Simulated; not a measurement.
**BaO (001) on SrNbO3(001): work function and capacitance**

Wanted: Δφ, ε and EOT of BaO (001) on SrNbO3(001).

Method: plane-wave DFT, LDA, built-in PAW.

### 1. Starting point

The cell holds 15 atoms: 3 Sr, 9 O and 3 Nb. Its edges and angles: a = 3.917 Å, b = 3.917 Å, c = 28.260 Å, α = 90.0°, β = 90.0°, γ = 90.0°. Vacuum lies along c.

### 2. The bare metal

The metal alone, strained to the film's lattice, gives the work function from which the change is counted. The dipole correction removes the false field that a one-sided slab makes across the periodic vacuum, so each face gets a flat vacuum level of its own.

Input file input.yaml:

```yaml
crystal:
  lattice:
    - [3.91737157, 0.0, 0.0]
    - [0.0, 3.91737157, 0.0]
    - [0.0, 0.0, 28.2600881136]
  atoms:
    - { symbol: Sr, position: [0.0, 0.0, 0.3184703446] }
    - { symbol: O, position: [0.5, 0.5, 0.3184703446] }
    - { symbol: Nb, position: [0.5, 0.5, 0.3910822068] }
    - { symbol: O, position: [0.0, 0.5, 0.3910822068] }
    - { symbol: O, position: [0.5, 0.0, 0.3910822068] }
    - { symbol: Sr, position: [0.0, 0.0, 0.4636940689] }
    - { symbol: O, position: [0.5, 0.5, 0.4636940689] }
    - { symbol: Nb, position: [0.5, 0.5, 0.5363059311] }
    - { symbol: O, position: [0.0, 0.5, 0.5363059311] }
    - { symbol: O, position: [0.5, 0.0, 0.5363059311] }
    - { symbol: Sr, position: [0.0, 0.0, 0.6089177932] }
    - { symbol: O, position: [0.5, 0.5, 0.6089177932] }
    - { symbol: Nb, position: [0.5, 0.5, 0.6815296554] }
    - { symbol: O, position: [0.0, 0.5, 0.6815296554] }
    - { symbol: O, position: [0.5, 0.0, 0.6815296554] }
kpoints:
  mp_grid: { grid: [10, 10, 1] }
hamiltonian:
  xc: lda
scf:
  occupations: { method: fermi_dirac, width: 0.1 }
  convergence: { dr2_threshold: 1.0e-09 }
efield:
  axis: 3
  dipole_correction: true
  ramp_position: 0.97
  ramp_width: 0.06
relax:
  f_tol: 0.01
  max_steps: 90
  constraints: [{ sites: [0, 1, 2, 3, 4, 5, 6] }]
output:
  write_potential: true
  write_density: true
  volumetric_format: npy
```

Command:

```sh
$ dft run input.yaml --threads 4 --pin off --max-ram 12288MiB --backend cpu --events-out ev --progress --plain --runs-dir out
```

Numbers of over 12 decimals in the logs are rounded to 6 here.

What it wrote:

```text
Engine: dft, aarch64-unknown-linux-gnu
Pseudopotentials: kind: paw
Pseudopotential: Sr, paw, valence charge 10, recommended cutoff 420 eV (normal), Sr.paw
Pseudopotential: O, paw, valence charge 6, recommended cutoff 420 eV (normal), O.paw
Pseudopotential: Nb, paw, valence charge 13, recommended cutoff 420 eV (normal), Nb.paw
Functional definition: SPW92
  exchange = slater_x
  correlation = pw_c
Crystal: 15 atoms, lattice volume = 433.674 Å³
Basis set: ecut = 420 eV, 8535 PW (Γ)
Bands: 77, of which v1, the nominal top of the filled ones, is band 62 counted from 1 (61 counted from 0)
Symmetry: 8 space group operations
Space group: P4mm (ITA 99), of the structure as read, at distance tolerance 7.6e-5 Å
k-points: 21 of 100
Non-local potential: Sr, projectors of the file, l = 0: 3, l = 1: 2, l = 2: 2
Non-local potential: O, projectors of the file, l = 0: 2, l = 1: 2, l = 2: 1
Non-local potential: Nb, projectors of the file, l = 0: 3, l = 1: 2, l = 2: 2, l = 3: 1
PAW form: soft (Blöchl's): semilocal exchange-correlation on the pseudo side does not see the compensation charge
PAW frozen core: Sr, regenerated for the run's functional, and the local potential with it (the file was generated under x = pbe(κ = 0.804, μ = 0.219515), c = pbe(β = 0.066725))
PAW frozen core: O, regenerated for the run's functional, and the local potential with it (the file was generated under x = pbe(κ = 0.804, μ = 0.219515), c = pbe(β = 0.066725))
PAW frozen core: Nb, regenerated for the run's functional, and the local potential with it (the file was generated under x = pbe(κ = 0.804, μ = 0.219515), c = pbe(β = 0.066725))
PAW one-centre angular grid: Sr, 110 points (default); XC on 64 Gauss nodes
PAW one-centre angular grid: O, 110 points (default); XC on 64 Gauss nodes
PAW one-centre angular grid: Nb, 590 points (default); XC on 64 Gauss nodes
Initial density: superposition of atomic densities (neutral atoms: chi_scale 0, normalization atom), corrected by the library's trained network
Initial wavefunctions: pseudopotential atomic-orbital guess
Functional: x = slater, c = lda
SCF iter   1: F=—  HF=-28677.205156 eV  |F-HF|=—  |Δ(HF+E_count)|=         —  Δρ=1.30e-2  dr2=4.38e0  ethr=1.77e-3  p=-0.103 e·Å  D=-4.29e-2 V/Å  ΔV_dip=1.21 eV  dr2_dipole=1.73e0  V_vac-E_F(+/−)=3.59/2.38 eV  ⟨swp⟩=14.1  Hψ=10479  notcnv=0
efield: sawtooth ramp at fractional position 0.9700 (set: `efield.ramp_position`, or a place that a band, a saddle search or an elastic batch's reference lends), width 0.0600; the density the first Hamiltonian is built on has a dipole p = -0.103 e·Å; the dipole correction subtracts the counter field D = -4.29e-2 V/Å, which shifts the + side's vacuum level by +1.21 eV against the − side's; the planar-averaged density in the ramp window peaks in size at 2.5e-5 e/Å³
preconditioner: auto → LDOS  [metal: Δε(μ)=0.019 eV  Ē_g=12.667 eV  σ=0.100 eV  W_gap=0.05  n_scr=70 (ndim 8)  ℏωp=17.2 eV  f_vac=0.525  D(μ)=5.28/eV (n_scr^D=12)  β→1.0]
SCF iter   2: F=—  HF=-28677.127517 eV  |F-HF|=—  |Δ(HF+E_count)|=   7.76e-2  Δρ=1.38e-2  dr2=7.18e-1  ethr=1.77e-3  p=0.012 e·Å  D=4.92e-3 V/Å  ΔV_dip=-0.14 eV  dr2_dipole=4.47e-2  V_vac-E_F(+/−)=2.29/2.43 eV  ⟨swp⟩=4.3  Hψ=3439  notcnv=0  defer=18
SCF iter   3: F=—  HF=-28676.966442 eV  |F-HF|=—  |Δ(HF+E_count)|=   1.61e-1  Δρ=1.79e-3  dr2=7.01e-2  ethr=5.84e-4  p=-0.017 e·Å  D=-7.18e-3 V/Å  ΔV_dip=0.20 eV  dr2_dipole=2.61e-2  V_vac-E_F(+/−)=2.60/2.39 eV  ⟨swp⟩=3.8  Hψ=2994  notcnv=0  defer=17
SCF iter   4: F=—  HF=-28676.963427 eV  |F-HF|=—  |Δ(HF+E_count)|=   3.02e-3  Δρ=6.03e-4  dr2=4.23e-3  ethr=5.70e-5  p=-0.005 e·Å  D=-2.24e-3 V/Å  ΔV_dip=0.06 eV  dr2_dipole=6.18e-4  V_vac-E_F(+/−)=2.45/2.39 eV  ⟨swp⟩=2.0  Hψ=2081  notcnv=0  defer=17
SCF iter   5: F=—  HF=-28676.963105 eV  |F-HF|=—  |Δ(HF+E_count)|=   3.22e-4  Δρ=2.36e-4  dr2=5.57e-4  ethr=3.44e-6  p=-0.002 e·Å  D=-8.89e-4 V/Å  ΔV_dip=0.03 eV  dr2_dipole=9.04e-6  V_vac-E_F(+/−)=2.41/2.39 eV  ⟨swp⟩=2.0  Hψ=2577  notcnv=0  defer=17
SCF iter   6: F=—  HF=-28676.963092 eV  |F-HF|=—  |Δ(HF+E_count)|=   1.29e-5  Δρ=6.48e-5  dr2=7.21e-5  ethr=4.52e-7  p=-0.001 e·Å  D=-5.61e-4 V/Å  ΔV_dip=0.02 eV  dr2_dipole=5.33e-6  V_vac-E_F(+/−)=2.40/2.38 eV  ⟨swp⟩=2.0  Hψ=2085  notcnv=0  defer=17
SCF iter   7: F=—  HF=-28676.963081 eV  |F-HF|=—  |Δ(HF+E_count)|=   1.10e-5  Δρ=1.80e-5  dr2=1.49e-6  ethr=5.86e-8  p=-0.001 e·Å  D=-2.48e-4 V/Å  ΔV_dip=0.01 eV  dr2_dipole=4.83e-8  V_vac-E_F(+/−)=2.39/2.38 eV  ⟨swp⟩=2.0  Hψ=2126  notcnv=0  defer=17
SCF iter   8: F=—  HF=-28676.963823 eV  |F-HF|=—  |Δ(HF+E_count)|=   7.42e-4  Δρ=7.72e-6  dr2=4.62e-7  ethr=1.21e-9  p=-0.000 e·Å  D=-2.00e-4 V/Å  ΔV_dip=0.01 eV  dr2_dipole=1.15e-8  V_vac-E_F(+/−)=2.39/2.38 eV  ⟨swp⟩=2.7  Hψ=2990  notcnv=0  defer=17
SCF iter   9: F=—  HF=-28676.963823 eV  |F-HF|=—  |Δ(HF+E_count)|=   1.96e-7  Δρ=3.36e-6  dr2=8.11e-8  ethr=3.76e-10  p=-0.000 e·Å  D=-1.87e-4 V/Å  ΔV_dip=0.01 eV  dr2_dipole=4.43e-8  V_vac-E_F(+/−)=2.39/2.38 eV  ⟨swp⟩=2.0  Hψ=2539  notcnv=0  defer=17
SCF iter  10: F=—  HF=-28676.963823 eV  |F-HF|=—  |Δ(HF+E_count)|=   3.34e-9  Δρ=1.44e-6  dr2=1.93e-8  ethr=6.60e-11  p=-0.000 e·Å  D=-1.71e-4 V/Å  ΔV_dip=0.00 eV  dr2_dipole=4.97e-9  V_vac-E_F(+/−)=2.39/2.38 eV  ⟨swp⟩=2.4  Hψ=2583  notcnv=0  defer=17
SCF iter  11: F=—  HF=-28676.963823 eV  |F-HF|=—  |Δ(HF+E_count)|=   1.03e-9  Δρ=6.25e-7  dr2=3.55e-9  ethr=1.57e-11  p=-0.000 e·Å  D=-1.64e-4 V/Å  ΔV_dip=0.00 eV  dr2_dipole=1.23e-9  V_vac-E_F(+/−)=2.39/2.38 eV  ⟨swp⟩=2.0  Hψ=2460  notcnv=0  defer=17
SCF iter  12: F=-28676.963823 eV  HF=-28676.963823 eV  |F-HF|=1.35e-10  |Δ(HF+E_count)|=  1.86e-10  Δρ=1.41e-7  dr2=1.73e-10  ethr=1.00e-12  p=-0.000 e·Å  D=-1.60e-4 V/Å  ΔV_dip=0.00 eV  dr2_dipole=6.59e-11  V_vac-E_F(+/−)=2.39/2.38 eV  ⟨swp⟩=9.5  Hψ=10702  notcnv=0
SCF 1 converged in 12 iterations: F = -28676.963823 eV  dr2 = 1.73e-10
  greatest PAW one-centre occupation: 0.997 electrons in one spin orbital (limit 2), on the Nb atom at site 2 (counted from 0), in its partial waves of l = 0
relax step   1: F+E_penalty+E_count = -28676.96382272 eV  Δ(F+E_penalty+E_count) = +0.000e0 eV  max|allowed force component| = 2.394e0 eV/Å  Δτ_max = 0.0000 Å  (12 SCF iters, accepted)
Initial density: handed on by an earlier stage of this run
Initial wavefunctions: those handed on with the density
iter 1 solved again at ethr=3.36e-4 eV; its pass at ethr=3.10e-3 eV (dr2=4.13e-1 eV) is discarded
[...]
relax step   3: F+E_penalty+E_count = -28677.18921412 eV  Δ(F+E_penalty+E_count) = -6.396e-2 eV  max|allowed force component| = 1.436e-1 eV/Å  Δτ_max = 0.1828 Å  (10 SCF iters, accepted)
[...]
relax step   4: F+E_penalty+E_count = -28677.19128100 eV  Δ(F+E_penalty+E_count) = -2.067e-3 eV  max|allowed force component| = 8.063e-2 eV/Å  Δτ_max = 0.0216 Å  (9 SCF iters, accepted)
SCF iter   1: F=—  HF=-28677.191100 eV  |F-HF|=—  |Δ(HF+E_count)|=         —  Δρ=3.61e-4  dr2=2.23e-3  ethr=7.78e-6  p=0.013 e·Å  D=5.31e-3 V/Å  ΔV_dip=-0.15 eV  dr2_dipole=4.10e-4  V_vac-E_F(+/−)=2.24/2.39 eV  ⟨swp⟩=2.0  Hψ=2819  notcnv=0  defer=15
efield: sawtooth ramp at fractional position 0.9700 (set: `efield.ramp_position`, or a place that a band, a saddle search or an elastic batch's reference lends), width 0.0600; the density the first Hamiltonian is built on has a dipole p = 0.013 e·Å; the dipole correction subtracts the counter field D = 5.31e-3 V/Å, which shifts the + side's vacuum level by -0.15 eV against the − side's; the planar-averaged density in the ramp window peaks in size at 8.0e-6 e/Å³
preconditioner: auto → LDOS  [metal: Δε(μ)=0.021 eV  Ē_g=12.845 eV  σ=0.100 eV  W_gap=0.05  n_scr=70 (ndim 8)  ℏωp=17.2 eV  f_vac=0.534  D(μ)=5.63/eV (n_scr^D=12)  β→1.0]
SCF iter   2: F=—  HF=-28677.190908 eV  |F-HF|=—  |Δ(HF+E_count)|=   1.93e-4  Δρ=1.55e-4  dr2=2.92e-4  ethr=1.81e-6  p=0.012 e·Å  D=4.80e-3 V/Å  ΔV_dip=-0.14 eV  dr2_dipole=8.37e-5  V_vac-E_F(+/−)=2.25/2.39 eV  ⟨swp⟩=2.0  Hψ=2481  notcnv=0  defer=14
SCF iter   3: F=—  HF=-28677.190891 eV  |F-HF|=—  |Δ(HF+E_count)|=   1.62e-5  Δρ=9.16e-5  dr2=5.86e-5  ethr=2.37e-7  p=0.012 e·Å  D=4.86e-3 V/Å  ΔV_dip=-0.14 eV  dr2_dipole=1.10e-6  V_vac-E_F(+/−)=2.25/2.39 eV  ⟨swp⟩=2.6  Hψ=2776  notcnv=0  defer=14
SCF iter   4: F=—  HF=-28677.190883 eV  |F-HF|=—  |Δ(HF+E_count)|=   8.32e-6  Δρ=1.94e-5  dr2=3.68e-6  ethr=4.76e-8  p=0.011 e·Å  D=4.75e-3 V/Å  ΔV_dip=-0.13 eV  dr2_dipole=5.98e-7  V_vac-E_F(+/−)=2.25/2.39 eV  ⟨swp⟩=2.1  Hψ=2792  notcnv=0  defer=14
SCF iter   5: F=—  HF=-28677.191608 eV  |F-HF|=—  |Δ(HF+E_count)|=   7.25e-4  Δρ=6.59e-6  dr2=3.07e-7  ethr=2.99e-9  p=0.011 e·Å  D=4.73e-3 V/Å  ΔV_dip=-0.13 eV  dr2_dipole=3.13e-9  V_vac-E_F(+/−)=2.25/2.39 eV  ⟨swp⟩=2.0  Hψ=2510  notcnv=0  defer=14
SCF iter   6: F=—  HF=-28677.191608 eV  |F-HF|=—  |Δ(HF+E_count)|=   1.22e-7  Δρ=2.50e-6  dr2=4.14e-8  ethr=2.49e-10  p=0.011 e·Å  D=4.71e-3 V/Å  ΔV_dip=-0.13 eV  dr2_dipole=1.78e-9  V_vac-E_F(+/−)=2.25/2.39 eV  ⟨swp⟩=2.0  Hψ=2559  notcnv=0  defer=14
SCF iter   7: F=—  HF=-28677.191608 eV  |F-HF|=—  |Δ(HF+E_count)|=   1.53e-8  Δρ=6.83e-7  dr2=3.54e-9  ethr=3.36e-11  p=0.011 e·Å  D=4.70e-3 V/Å  ΔV_dip=-0.13 eV  dr2_dipole=5.73e-10  V_vac-E_F(+/−)=2.25/2.39 eV  ⟨swp⟩=2.0  Hψ=2414  notcnv=0  defer=14
SCF iter   8: F=-28677.191608 eV  HF=-28677.191608 eV  |F-HF|=2.51e-10  |Δ(HF+E_count)|=  9.93e-10  Δρ=2.47e-7  dr2=3.36e-10  ethr=1.00e-12  p=0.011 e·Å  D=4.70e-3 V/Å  ΔV_dip=-0.13 eV  dr2_dipole=1.07e-10  V_vac-E_F(+/−)=2.25/2.39 eV  ⟨swp⟩=9.7  Hψ=11002  notcnv=0
SCF 5 converged in 8 iterations: F = -28677.191608 eV  dr2 = 3.36e-10
relax step   5: F+E_penalty+E_count = -28677.19160846 eV  Δ(F+E_penalty+E_count) = -3.275e-4 eV  max|allowed force component| = 8.687e-3 eV/Å  Δτ_max = 0.0073 Å  (8 SCF iters, accepted)
NSCF: frozen V_eff on 21 k-points
the band table was solved once a step of the walk had ended and its energy, with any forces and stress, was formed, with the checks that follow a solve (8549 applications of the Hamiltonian). They found nothing against the state; the energy, forces and stress were not computed again (output.eigenvalues in the input reference)
WARN: The output density's exchange-correlation potential varies sharply where the density is thin. Do not read a vacuum level from v_tot or v_xc, or from such a field of the output density. On a cell that repeats whose density bears no net charge and no dipole along the vacuum's axis use v_es (v_loc + v_h of the components); under efield.dipole_correction with no amplitude use v_es + v_field, which holds any externa [...]
SCF converged after 8 iterations
Free energy (F): -28677.191608 eV
Harris-Foulkes:  -28677.191608 eV  (|F-HF|=2.51e-10)
Internal energy: -28677.017535 eV  (E = F + TS)
E sigma→0 (E₀):  -28677.104572 eV
Entropy (-TS):   -0.174073 eV (-11.605 meV/atom)
Fermi energy:    4.770612 eV
Dipole field:    D = 0.004690 V/Å  (p = 0.011241 e·Å, saw-weighted, corrected)
Work function:   Φ+ = 2.2545 eV   Φ− = 2.3870 eV
Levels:          The Fermi level and band energies are counted from a zero that moves with the ramp; work functions are not
--- Per-component energies (eV) ---
  E_band       = -1565.207106
  E_kinetic    = 3508.890725
  E_local      = -146989.701825  (includes V_loc(G=0)·N_el)
  E_nonlocal   = 1431.251122
  E_hartree    = 71624.362393
  E_xc         = -1698.036666
  E_vxc        = -1972.207752  (∫ρ·V_xc dr)
  E_paw        = -18009.162243  (= ΣΔE_a)
  E_vpaw       = -792.087628  (= ΣTr[D̂ρ^β])
  E_aug_tail   = 0.022280  (compensation charges beyond the density's cutoff)
  E_efield     = 0.000026  (sawtooth field / dipole correction)
  E_vefield    = -0.096701  (∫n·V_field dr)
  E_ewald      = 61452.324869
  E_core_change = 3.031783  (= ΣΔE_core)
  E_smearing   = -0.174073  (= −TS)
  E_closure    = -0.000000  (closes the sum)
  Σ components = -28677.191608   (vs F -28677.191608, Δ=0.00e0)
--- Forces (eV/Å), atoms counted from 1 ---
  atom   1  Sr     0.00000000     0.00000000     0.84303530
  atom   2  O      0.00000000     0.00000000     0.29702539
  atom   3  Nb    -0.00000000     0.00000000    -0.78179144
  atom   4  O      0.00000000     0.00000000     0.11087089
  atom   5  O     -0.00000000     0.00000000     0.11087089
  atom   6  Sr    -0.00000000     0.00000000     0.03361956
  atom   7  O     -0.00000000     0.00000000    -0.62189874
  atom   8  Nb    -0.00000000     0.00000000    -0.00606744
  atom   9  O     -0.00000000     0.00000000     0.00270423
  atom  10  O      0.00000000     0.00000000     0.00270423
  atom  11  Sr    -0.00000000     0.00000000     0.00868694
  atom  12  O      0.00000000     0.00000000     0.00291945
  atom  13  Nb     0.00000000     0.00000000     0.00498469
  atom  14  O      0.00000000     0.00000000    -0.00371833
  atom  15  O     -0.00000000     0.00000000    -0.00371833
  max |Σ_I F_I| component: 2.27e-4 eV/Å
--- Band table (eV; the first three rows and the last of 21) ---
  k-point 0: bands = [... 58 lower, 0.8563, 0.8563, 3.5589, 3.6977, 3.7358, 3.7358, 3.9075, 4.5772, ... 11 higher]
  k-point 1: bands = [... 58 lower, 0.7755, 0.8448, 3.7482, 3.8763, 3.9772, 4.0030, 4.2115, 4.6453, ... 11 higher]
  k-point 2: bands = [... 58 lower, 0.6815, 0.8903, 3.8154, 4.6102, 4.6179, 4.6770, 4.7933, 4.9229, ... 11 higher]
  k-point 20: bands = [... 58 lower, 1.0919, 1.5271, 6.5082, 6.6006, 6.6006, 6.7472, 6.7472, 7.0286, ... 11 higher]
--- Relaxed structure (5 steps of the walk, 5 accepted, 0 SCFs on fresh bases) ---
  F+E_penalty+E_count = -28677.19160846 eV   max|allowed force component| = 8.687e-3 eV/Å
  atoms:
    - { symbol: Sr, position: [0.0, 0.0, 0.318470] }
    - { symbol: O, position: [0.500000, 0.500000, 0.318470] }
    - { symbol: Nb, position: [0.500000, 0.500000, 0.391082] }
    - { symbol: O, position: [0.0, 0.500000, 0.391082] }
    - { symbol: O, position: [0.500000, 0.0, 0.391082] }
    - { symbol: Sr, position: [0.0, 0.0, 0.463694] }
    - { symbol: O, position: [0.500000, 0.500000, 0.463694] }
    - { symbol: Nb, position: [0.500000, 0.500000, 0.534493] }
    - { symbol: O, position: [0, 0.500000, 0.534456] }
    - { symbol: O, position: [0.500000, 0.0, 0.534456] }
    - { symbol: Sr, position: [0, 0.0, 0.609108] }
    - { symbol: O, position: [0.500000, 0.500000, 0.605486] }
    - { symbol: Nb, position: [0.500000, 0.500000, 0.673361] }
    - { symbol: O, position: [0, 0.500000, 0.674893] }
    - { symbol: O, position: [0.500000, 0.0, 0.674893] }
```

Run time: 99 s. Hardware: 4 threads of Arm Neoverse V2, shared host; peak memory 1.3 GiB; 6.4 min of CPU time.

This run has no spin polarisation although its electron count is odd.

The steps of the relaxation:

```csv
step,energy less that of the first step (eV),largest force component (eV/Å)
1,0.0000,2.3945
2,-0.1614,0.6410
3,-0.2254,0.1436
4,-0.2275,0.0806
5,-0.2278,0.0087
```

Forces are held to the 8 operations that the run works with; a distortion that breaks them can't arise in this run.

The atoms that moved most (Å):

```csv
atom,dx,dy,dz,length
Nb13,0.000,0.000,-0.231,0.231
O14,0.000,0.000,-0.188,0.188
O15,0.000,0.000,-0.188,0.188
O12,0.000,0.000,-0.097,0.097
O10,0.000,0.000,-0.052,0.052
O9,0.000,0.000,-0.052,0.052
Nb8,0.000,0.000,-0.051,0.051
Sr11,0.000,0.000,0.005,0.005
```

This step gave:

| Item | Value |
| --- | --- |
| energy at zero smearing | -28677.1046 eV |
| work function, upper face | 2.255 eV |
| work function, lower face | 2.387 eV |
| dipole along the normal | 0.01124 e·Å |
| step between the vacuum levels | -0.1325 eV |

Running mean over 4.104 and then 2.77 Å of the planar mean; the ramp of the sawtooth is left out. Electron's electrostatic potential energy less the Fermi level against z:

```csv
z (Å),electron's electrostatic potential energy less the Fermi level (eV)
4,2.31
5,2.09
6,0.958
7,-1.24
8,-4.19
9,-7.06
10,-9.15
11,-10.1
12,-10.2
13,-10.3
14,-10.3
15,-10.2
16,-10.4
17,-10.4
18,-9.64
19,-7.38
20,-4.40
21,-1.11
22,1.11
23,2.16
24,2.25
25,2.25
```

The relaxation took 5 steps and lowered the energy by 0.23 eV; the largest force on the free atoms ends at 0.0087 eV/Å.

The work function of the upper face is 2.25 eV.

[end of part 1 of 5]

[Logs are printed without paths, hosts, clocks, repeated set-up lines and the standing remarks that a program may print on its own settings, such as how far it seeks lower states.]

[Hosts, paths, dates, database ids (printed as entryN), source tags and the programs' standing remarks are cut or masked in the printed files.]

[Maps of the electrostatic potential energy from the program leave out the sawtooth potential of an applied field or a dipole correction, so their vacuum need not be flat; planar profiles and work functions include it.]
